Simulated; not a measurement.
Energy ranking of Rb₃Ag structures

Computed with DFT PBE, scalar-relativistic, plane waves, PAW. All cells share a 420 eV cutoff and Γ-centred k meshes spaced at most about 0.3 Å⁻¹ (about 0.25 or finer for metals, 2π included). No spin polarisation.

The zero of energy is the elements' standard structures at the same level; no fitted shifts are applied.

Temperature and zero-point effects are left out. The comparison covers the computed candidates alone. The k mesh leaves some 4 meV/atom of noise in the energy of each metallic cell.

Invented guesses and database cells were relaxed alike, and ends that match in structure were merged. ΔE counts from the first row. Coordination counts all near atoms (those within 1.25 times the shortest distance at each site; a plus sign parts nearer from farther groups; a slash parts the counts of unlike sites). The ends were matched against large subsets of the Crystallography Open Database and the Materials Project, so a missing match doesn't prove that a structure is unreported.

| # | reached from | type and space group | atoms | Å³/atom | coordination | ΔE (meV/atom) | gap on mesh (eV) | in databases |
| --- | --- | --- | --- | --- | --- | --- | --- | --- |
| 1 | anti-AlF3 type (R-3c) | AlF3, R-3c (No. 167) | 8 | 70.1 | Rb 2, Ag 6 | 0 | 0.00 | no match |
| 2 | Na3As type (P6_3/mmc) | Na3As, P6_3/mmc (No. 194) | 8 | 57.5 | Rb 3+6/1+10, Ag 5+6 | 20 | 0.00 | no match |
| 3 | close-packed layers stacked ABAC | P-6m2 (No. 187) | 4 | 70.3 | Rb 3+1/12, Ag 6 | 24 | 0.00 | no match |
| 4 | a Materials Project cell | Cu3Au (L1_2), Pm-3m (No. 221) | 4 | 57.8 | Rb 12, Ag 12 | 68 | 0.00 | Materials Project |
| 5 | TiAl3 (D0_22) type (I4/mmm) | I4/mmm (No. 139) | 4 | 55.3 | Rb 12, Ag 12 | 82 | 0.00 | no match |
| 6 | anti-BiF3 (D0_3) type (Fm-3m) | BiF3 (D0_3), Fm-3m (No. 225) | 4 | 55.6 | Rb 8+6, Ag 8+6 | 82 | 0.00 | no match |
| 7 | A15 type (Pm-3n) | A15, Pm-3n (No. 223) | 8 | 56.5 | Rb 2+12, Ag 12 | 89 | 0.00 | no match |

The lowest: Space group R-3c (No. 167), trigonal, a = 8.772 Å, c = 25.232 Å. Rb is surrounded by 2 Ag at 3.61 Å; around Ag lie 6 Rb at 3.61 Å. Its energy over the elements is +0.06 eV/atom. A positive value: parting into the elements would lower its energy. It is an invented cell; the lowest one relaxed from a database has the Cu3Au (L1_2) type, space group Pm-3m (No. 221) and lies 68 meV/atom higher.

```xyz
8
Lattice="4.3859 2.5322 8.4108 -4.3859 2.5322 8.4108 0.0000 -5.0644 8.4108" Properties=species:S:1:pos:R:3 pbc="T T T"
Rb   -1.4715    2.5322   14.7189
Rb   -1.4572   -2.5404   14.7189
Rb    2.9287    0.0082   14.7189
Rb    1.4715   -2.5322   10.5135
Rb    1.4572    2.5404   10.5135
Rb   -2.9287   -0.0082   10.5135
Ag    0.0000    0.0000    0.0000
Ag    0.0000    0.0000   12.6162
```

The second: Space group P6_3/mmc (No. 194), hexagonal, a = 6.688 Å, c = 11.881 Å. Around Rb on a site of symmetry -6m2 lie 3 Ag at 3.86 Å and 6 Rb at 4.42 Å; Rb on a site of symmetry 3m has 1 Ag at 3.78 Å, 7 Rb at 4.19–4.42 Å and 3 Ag at 4.42 Å; Ag is surrounded by 5 Rb at 3.78–3.86 Å and 6 Rb at 4.42 Å. Counting all near atoms, the first has Rb 2, Ag 6 and the second has Rb 3+6/1+10, Ag 5+6. Shaken at random and relaxed again, row 3 came back. Cells without such a test can be saddle points. Some candidate types were left out of the draw beforehand, so a known form may be missing.
